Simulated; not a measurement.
A relaxed cell of SiSn5 is given with its symmetry left out. The cell was found from a proposed guess, not taken from experiment.

Level of theory: DFT PBE, scalar-relativistic, plane waves, PAW. Cutoff 420 eV, Γ-centred mesh, Gaussian smearing, no spin polarisation.

```xyz
6
Lattice="5.4994 0.0000 0.0000 -2.7497 4.7626 0.0000 0.0000 0.0000 6.0529" Properties=species:S:1:pos:R:3 pbc="T T T"
Si    0.0000    0.0000    0.0000
Sn    0.0000    3.1751    0.0000
Sn    0.0000    3.1751    3.0265
Sn    0.0000    0.0000    3.0265
Sn    2.7497    1.5875    0.0000
Sn    2.7497    1.5875    3.0265
```

Energies over the elements count from the elements' standard structures at the same level, with no fitted energy shifts. The references include grey tin.

Task: Find its symmetry and describe it.

Result: P6/mmm (No. 191). Conventional cell: a = 5.499 Å, c = 6.053 Å. Si has 8 Sn at 3.03–3.18 Å; Sn on a site of symmetry -6m2 has 5 Sn at 3.03–3.18 Å and 3 Si at 3.18 Å; Sn on a second site of symmetry -6m2 has 8 Sn at 3.03–3.18 Å; around Sn on a site of symmetry 6/mmm lie 2 Si at 3.03 Å and 6 Sn at 3.18 Å.

Task: How far does it lie from the elements in energy?

Result: +0.18 eV/atom. It can't be a ground state, since the elements alone are lower.

Task: Is it a metal?

Result: Yes, bands cross the Fermi level on the 6×6×6 mesh.

The last run used a 6×6×6 mesh for its 6-atom cell and Gaussian smearing of 0.10 eV. With its atoms moved at random it went lower on a coarse mesh, which no converged run confirmed. Another cell of the same search, in P-3m1, lies 57 meV/atom lower, so this cell isn't the stable form at this level.

Run times: 3 of the runs behind this (PBE cell relaxation; inputs of 6 to 12 atoms) took 4.1 s to 2.1 min of wall time each, on one thread of AMD EPYC 9R45 (Zen 5). Launch command: `dft run input.yaml --threads 1 --pin off --max-ram 2560MiB --backend cpu --events-out ev --progress --plain --runs-dir out`. The hosts were shared, so the times are rough. The program was a development build.
